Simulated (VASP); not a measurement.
Set up this calculation in VASP 6.6.1, as the native input.

- Task: single point
- Functional: PBE
- Potentials or basis: VASP PAW PBE potentials, release 64 (B, C)
- Cutoff: 520 eV
- k mesh: 6 × 6 × 4
- Occupations: gaussian, width 0.1 eV
- Spin: no spin polarisation
- Dipole correction: no
- Further INCAR settings: ALGO = Fast; EDIFF = 1e-06; NBANDS = 27

The structure of B4C lies in POSCAR:

```
B4C
1.0
    3.9498727971     -2.2794046607      0.0000000000
    3.9498727971      2.2794046607      0.0000000000
   -3.6080195611      0.0000000000      4.0696906933
B C
8 2
Direct
    0.6673400000      0.6673400000      0.1428600000
    0.3326600000      0.3326600000      0.8571400000
    0.7793100000      0.2667300000      0.3019400000
    0.7332700000      0.2206900000      0.6980600000
    0.2206900000      0.7332700000      0.6980600000
    0.2667300000      0.7793100000      0.3019400000
    0.2132000000      0.2132000000      0.1850700000
    0.7868000000      0.7868000000      0.8149300000
    0.7780200000      0.2219800000      0.0000000000
    0.2219800000      0.7780200000      0.0000000000
```

The cell was built by a generator and needn't be a form met in nature.

One way to write it, as run:

INCAR

```
PREC = Accurate
ENCUT = 520
EDIFF = 1E-6
ISMEAR = 0
SIGMA = 0.1
LREAL = F
LASPH = T
NELM = 100
ALGO = Fast
ISIF = 2
LWAVE = F
LCHARG = F
GGA = PE
NBANDS = 27
```

KPOINTS

```
Automatic mesh
0
Gamma
  6 6 4
```

Potentials or basis: VASP PAW PBE potentials, release 64 (B, C).

The run is started by

```sh
$ cat potpaw_PBE.64/B/POTCAR potpaw_PBE.64/C/POTCAR > POTCAR
$ mpirun -np 1 vasp_std > vasp.out
```

Results of the run:

```yaml
Pressure: 8.4 GPa
Largest_force: 3.580 eV/Å
Band_gap_on_the_k_mesh: none (metal or under the smearing width)
```

Caveat: the k mesh is coarse (spacing up to 0.39 Å⁻¹), so the values aren't converged; forces of over 1 eV/Å show positions far from the minimum, so gaps and moduli don't describe the material at rest.

Wall time 64 s on 1 thread of Intel(R) Xeon(R) Platinum 8488C (Sapphire Rapids), on a shared host, peak memory 0.25 GiB.
